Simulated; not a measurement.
## Two states of MnSb

```
Mn Sb
1.0
     5.69131    2.84566    2.84566
     2.84566    5.69131    2.84566
     2.84566    2.84566    5.69131
Mn Sb
2 2
Direct
  0.00000 0.00000 0.00000
  0.50000 0.50000 0.50000
  0.25000 0.25000 0.25000
  0.75000 0.75000 0.75000
```

Method: PBE, with U_eff = 5.36 eV on Mn d (all-electron-ortho-atomic projectors); PAW, plane waves to 420 eV, 6×6×6 Γ-centred mesh, fermi-dirac occupations (width 0.1 eV), atoms fixed.

State A: Mn1 up, Mn2 up (collinear spin). State B: Mn1 up, Mn2 down (collinear spin).

Which state is lower, and how do they differ?

State A is lower by 138.5 meV an atom at zero smearing; in free energy at this smearing B lies +132.3 meV an atom from A.

```tsv
state	free energy (meV/atom)	largest moment in a small sphere (μB)	net moment (μB/cell)	gap on mesh (eV)	pressure (GPa)	largest force (eV/Å)
A	0.0	4.45	8.45	metal	5.2	0.00
B	132.3	4.49	0.00	metal	7.0	0.00
```

Origin: a known structure type with other elements, at an estimated volume, so it need not be a known compound. Caveats: the k mesh is coarse if the cell is a metal.

Of two timed runs behind this (inputs of 4 atoms), the shorter took 52 s of wall time and the longer 58 s, on one thread (processor not recorded). The program was a development build.
